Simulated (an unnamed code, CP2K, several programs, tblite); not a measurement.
Energy against volume for Na3P (BiF3 type), at fixed shape and fractional coordinates, computed by several methods (PBE and r2SCAN, where shown, with plane waves in the unnamed code); the cell shown is that of r2SCAN. It is cubic, Fm-3m (No. 225); conventional cell a = 6.916 Å, 20.68 Å³ an atom. Around Na lie 4 Na at 2.99 Å and 4 P at 2.99 Å; around Na lie 8 Na at 2.99 Å and 6 P at 3.46 Å; around P lie 14 Na at 2.99–3.46 Å. Note: simulated data, non-magnetic, for a generated structure that need not be the stable one. Energies count from each curve's lowest point; fits are third-order Birch-Murnaghan.

```cif
data_structure
_symmetry_space_group_name_H-M 'P 1'
_symmetry_Int_Tables_number 1
_cell_length_a 4.8905
_cell_length_b 4.8905
_cell_length_c 4.8905
_cell_angle_alpha 60.000
_cell_angle_beta 60.000
_cell_angle_gamma 60.000
_cell_volume 82.71
loop_
_atom_site_label
_atom_site_type_symbol
_atom_site_fract_x
_atom_site_fract_y
_atom_site_fract_z
_atom_site_occupancy
Na1 Na 0.25000 0.25000 0.25000 1
Na2 Na 0.75000 0.75000 0.75000 1
Na3 Na 0.50000 0.50000 0.50000 1
P1 P 0.00000 0.00000 0.00000 1
```

Task: PBE, on the shape of its own relaxed cell, gives
```tsv
V (Å³/atom)	E (meV/atom)
20.076	7.22
20.717	1.71
21.358	0.00
21.998	1.52
22.639	5.81
```
What equilibrium volume and bulk modulus follow?

Result: V₀ = 21.36 Å³ an atom and B₀ = 27 GPa.

PBE/DZVP (CP2K), on the shape of the cell shown:
```csv
V (Å³/atom),E (meV/atom)
18.196,61.19
19.437,25.38
20.677,5.57
21.918,0.00
23.158,12.00
```
The points scatter about a smooth fit, a numerical artefact, so no fit is quoted.

Task: r2SCAN, on the shape of its own relaxed cell, gives
```
V (Å³/atom)  E (meV/atom)
     19.437          7.93
     20.057          1.91
     20.677          0.00
     21.297          1.62
     21.918          6.24
```
What equilibrium volume and bulk modulus follow?

Result: V₀ = 20.69 Å³ an atom and B₀ = 30 GPa.

PBE/SZV (CP2K), on the shape of the cell shown:
```
V (Å³/atom)  E (meV/atom)
     18.196         96.40
     19.437         47.75
     20.677         16.18
     21.918          0.00
     23.158          2.31
```
This method gives a far smaller gap than DFT in a full basis, or none.
The points scatter about a smooth fit, a numerical artefact, so no fit is quoted.

GFN1-xTB (tblite), on the shape of the cell shown, as a cluster of 128 atoms at the zone centre:

| V (Å³/atom) | E (meV/atom) |
| --- | --- |
| 18.196 | 127.37 |
| 19.437 | 71.02 |
| 20.677 | 32.29 |
| 21.918 | 10.16 |
| 23.158 | 0.00 |

This method gives a far smaller gap than DFT in a full basis, or none.
The lowest point is an end point, so the minimum isn't bracketed.

Wall-clock times, where recorded: PBE single point in the unnamed code (5 runs, 4 atoms), 0.79 to 0.83 s each on 2 threads; r2SCAN single point in the unnamed code (5 runs, 4 atoms), 1.9 to 2.1 s each on 2 threads. They ran on Arm Neoverse V2. The times give a sense of scale, and aren't a controlled comparison. The hosts were shared, so the times are rough. The unnamed code was a development build.
